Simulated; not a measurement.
All numbers below come from an electronic-structure code, DFT PBE, scalar-relativistic, plane waves, PAW. Settings: cutoff 420 eV, Γ-centred meshes spaced at most about 0.3 Å⁻¹, and about 0.25 Å⁻¹ or finer for metals (2π included), Gaussian smearing. No spin polarisation.

These are static total energies at zero pressure.

Question: Order these relaxed structures of AlB₃P₄ by energy, lowest first, with the energy over the lowest of them.
1.

```
Al B P
1.0
    -2.40496    2.40496    4.77999
     2.40496   -2.40496    4.77999
     2.40496    2.40496   -4.77999
Al B P
1 3 4
Direct
  0.00000 0.00000 0.00000
  0.50000 0.50000 0.00000
  0.75000 0.25000 0.50000
  0.25000 0.75000 0.50000
  0.14268 0.58822 0.00000
  0.58822 0.14268 0.00000
  0.85732 0.85732 0.44554
  0.41178 0.41178 0.55446
```

2.

```
Al B P
1.0
     1.67681    0.96811   11.31418
    -1.67681    0.96811   11.31418
     0.00000   -1.93622   11.31418
Al B P
1 3 4
Cartesian
  0.0000 0.0000 33.8793
  0.0000 0.0000 25.6515
  0.0000 0.0000 8.2274
  0.0000 0.0000 16.9348
  0.0000 0.0000 23.6772
  0.0000 0.0000 14.9611
  0.0000 0.0000 31.4897
  0.0000 0.0000 6.2532
```

3.

```
Al B P
1.0
     6.75868    0.00000    0.00000
     0.00000    5.84769    0.00000
     0.00000    0.00000    5.58539
Al B P
2 6 8
Cartesian
  3.3793 0.9515 2.8030
  0.0000 4.8962 0.0103
  3.3793 4.7788 5.5838
  1.7006 1.9739 0.0087
  5.0581 1.9739 0.0087
  0.0000 1.0689 2.7911
  1.6788 3.8738 2.8014
  5.0799 3.8738 2.8014
  3.3793 0.8947 5.1227
  1.5190 2.0580 2.0215
  5.2397 2.0580 2.0215
  0.0000 1.2276 4.7996
  0.0000 4.9529 2.3300
  1.8604 3.7897 4.8142
  4.8983 3.7897 4.8142
  3.3793 4.6201 2.0069
```

Answer: 3 (0 meV/atom), 1 (20 meV/atom), 2 (36 meV/atom). Forms: cell 3 Pmn2_1; cell 1 I-42m; cell 2 R3m. Counting P atoms around Al and B (those within 1.25 times the shortest such distance or 1.15 times the sum of covalent radii, 1.27 where that leaves under three): cell 3 has Al 4, B 4; cell 1 has Al 4, B 4; cell 2 has Al 4, B 4. All come from invented guesses.

For metals, differences of a few meV/atom aren't resolved. Cells relaxed within their symmetry can be saddle points. Some structure types and database cells were kept out of the candidates from the start, so a known form may be missing.
